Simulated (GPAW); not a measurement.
The system is AlCl.

```xyz
2
Lattice="0.0000 2.8486 2.8486 2.8486 0.0000 2.8486 2.8486 2.8486 0.0000" Properties=species:S:1:pos:R:3 pbc="T T T"
Al    2.8486    2.8486    2.8486
Cl    0.0000    0.0000    0.0000
```

The cell was built by a generator and needn't be a form met in nature.

* Program: GPAW 26.7.0
* Task: relaxation of cell and atoms
* Functional: PBE
* Dispersion: D4
* Potentials or basis: GPAW PAW data sets (gpaw-data 1.2.1)
* Cutoff: 600 eV
* Basis: pw
* k mesh: 8 × 8 × 8
* Occupations: fermi-dirac, width 0.05 eV
* Spin: no spin polarisation

At the start: pressure 12.5 GPa; volume 23.12 Å³/atom.

**Question.** How do energy, volume and symmetry change on relaxing?

**Answer.** Over 10 steps the energy falls by 149.8 meV/atom and the volume is 27.82 Å³/atom (+20.4 %); space group Fm-3m (No. 225, to 0.05 Å).

The path:
```csv
step,energy change (eV),largest force (eV/Å),pressure (GPa),volume (Å³)
1,0.0000,0.0000,12.48,46.23
2,-0.0958,0.0000,4.25,48.05
3,-0.1164,0.0000,2.46,49.08
4,-0.1394,0.0000,2.85,50.60
5,-0.2420,0.0000,-1.95,61.04
6,-0.2988,0.0000,-0.69,56.08
7,-0.2693,0.0000,6.03,53.84
8,-0.2995,0.0000,-0.33,55.84
9,-0.2996,0.0000,-0.14,55.73
10,-0.2996,0.0000,0.01,55.64
```

Final structure:
```
Al Cl
1.0
     0.00000    3.03014    3.03014
     3.03014    0.00000    3.03014
     3.03014    3.03014    0.00000
Al Cl
1 1
Direct
  0.50000 0.50000 0.50000
  0.00000 0.00000 0.00000
```

Caveat: the real-space grid changes only in steps as the cell moves; the volume moved by over 15 % at a fixed basis, so the end points are rough.

Run time: the PBE+D4 cell relaxation behind this (2 atoms in its input) needed 3.9 min (wall time) on one thread of Arm Neoverse V1. The host was shared with other jobs, which can slow a run.
